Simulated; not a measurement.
All numbers below come from DFT PBE, scalar-relativistic, plane waves, PAW. Settings: cutoff 420 eV, Γ-centred meshes spaced at most about 0.3 Å⁻¹, and about 0.25 Å⁻¹ or finer for metals (2π included), Gaussian smearing. No spin polarisation.

These are static total energies at zero pressure.

Two relaxed structures of Si₄N:

A.

```
Si N
1.0
     2.76518    0.00000    0.00000
    -0.97213    5.63837    0.00000
    -0.37094   -1.19798    9.04213
Si N
8 2
Direct
  0.31239 0.13051 0.21452
  0.05092 0.63657 0.07771
  0.40125 0.44740 0.43881
  0.11126 0.77128 0.33247
  0.12423 0.07295 0.55737
  0.69966 0.68992 0.67653
  0.46974 0.33990 0.80627
  0.67024 0.98082 0.88620
  0.17235 0.94088 0.01247
  0.48797 0.48978 0.99766
```

B.

```
Si N
1.0
     1.41752    0.81841    8.88783
    -1.41752    0.81841    8.88783
     0.00000   -1.63681    8.88783
Si N
4 1
Direct
  0.38278 0.38278 0.38278
  0.79091 0.79091 0.79091
  0.20909 0.20909 0.20909
  0.61721 0.61721 0.61721
  0.00000 0.00000 0.00000
```

Question: Which form is favoured at zero pressure, and by what margin per atom?

Answer: A is lower, by 0.40 eV/atom. A has space group P1 (No. 1), 14.1 Å³/atom and no gap on its mesh; B has space group R-3m (No. 166), 12.4 Å³/atom and no gap. Counting Si atoms around N (those within 1.25 times the shortest such distance or 1.15 times the sum of covalent radii; a slash parts the counts of unlike sites), A has N 3/4 and B has N 6. A holds Si–Si nets (shortest 2.35 Å); in B the shortest Si–Si distance is 2.58 Å, near bonding range too. The lower one is the more open, so pressure narrows the difference. Even the lower one lies +0.09 eV/atom against the reference forms of the elements (uncorrected), a margin that errors in the energy of the gaseous reference can exceed. In A, Si on its first site has 1 N at 2.01 Å and 2 Si at 2.43–2.54 Å; Si on its second site has 2 N at 1.72 Å, 1 N at 1.89 Å and 1 Si at 2.35 Å; N on its first site has 3 Si at 1.83–1.89 Å and 1 Si at 2.01 Å; 7 more sites not described. In B, Si on its first site is surrounded by 3 N at 2.10 Å and 3 Si at 2.58 Å; Si on its second site is surrounded by 3 Si at 2.58 Å and 9 Si at 2.79–2.84 Å; N has 6 Si at 2.10 Å. Origin: A, invented, then shaken at random and relaxed again; B, invented. Shaken at random and relaxed again, B falls into A, 0.40 eV/atom lower, so it is a saddle point or a shallow minimum.

Cells without such a test can be saddle points.
